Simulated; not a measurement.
Method: DFT PBE, scalar-relativistic, plane waves, PAW. Settings: cutoff 420 eV, Γ-centred meshes spaced at most about 0.3 Å⁻¹, and about 0.25 Å⁻¹ or finer for metals (2π included), Gaussian smearing. No spin polarisation in the final relaxations.

Temperature and zero-point effects are left out.

Compare these two cells of Ti₃NO₂, each relaxed at this level.

A.

```cif
data_structure
_symmetry_space_group_name_H-M 'P-62m'
_symmetry_Int_Tables_number 189
_cell_length_a 4.9488
_cell_length_b 4.9488
_cell_length_c 2.7689
_cell_angle_alpha 90.000
_cell_angle_beta 90.000
_cell_angle_gamma 120.000
_cell_volume 58.73
loop_
_atom_site_label
_atom_site_type_symbol
_atom_site_symmetry_multiplicity
_atom_site_Wyckoff_symbol
_atom_site_fract_x
_atom_site_fract_y
_atom_site_fract_z
_atom_site_occupancy
Ti1 Ti 3 f 0.00000 0.67359 0.00000 1
N1 N 1 b 0.00000 0.00000 0.50000 1
O1 O 2 d 0.66667 0.33333 0.50000 1
```

B.

```cif
data_structure
_symmetry_space_group_name_H-M 'P-3m1'
_symmetry_Int_Tables_number 164
_cell_length_a 2.9735
_cell_length_b 2.9735
_cell_length_c 7.6899
_cell_angle_alpha 90.000
_cell_angle_beta 90.000
_cell_angle_gamma 120.000
_cell_volume 58.88
loop_
_atom_site_label
_atom_site_type_symbol
_atom_site_symmetry_multiplicity
_atom_site_Wyckoff_symbol
_atom_site_fract_x
_atom_site_fract_y
_atom_site_fract_z
_atom_site_occupancy
Ti1 Ti 2 d 0.66667 0.33333 0.85148 1
Ti2 Ti 1 b 0.00000 0.00000 0.50000 1
N1 N 1 a 0.00000 0.00000 0.00000 1
O1 O 2 d 0.33333 0.66667 0.67349 1
```

Question: Which form is favoured at zero pressure, and by what margin per atom?

Answer: B is lower, by 17 meV/atom. A has N and O ordered on tungsten carbide sites, space group P-62m (No. 189), 9.8 Å³/atom and no gap on its mesh; B has N and O ordered on rock salt sites, space group P-3m1 (No. 164), 9.8 Å³/atom and no gap. Counting N or O atoms around Ti (for each partner element, those within 1.25 times its shortest distance or 1.15 times the sum of covalent radii, where it is the nearest in units of that sum or under 1.3), A and B both have Ti 6. Both come from invented guesses. A third cell relaxed alike, in P2_1/m, lies 25 meV/atom below the lower of the two; the P-3m1 cell fell into it when its atoms were moved at random.

In P-62m, P-3m1 an odd number of electrons in the primitive cell allows no gap without spin; a larger cell or a magnetic state could open one. Cells relaxed within their symmetry can be saddle points; a later kick test found a lower structure for Ti3NO2 P-3m1.

Timing: 3 of the runs behind this (PBE cell relaxation; inputs of 6 to 12 atoms) took 34 s to 3.6 min of wall time each, on one thread of Intel Xeon 6975P-C (Granite Rapids). Launch command: `dft run input.yaml --threads 1 --pin off --max-ram 2560MiB --backend cpu --events-out ev --progress --plain --runs-dir out`. The hosts were shared, and the program was a development build.
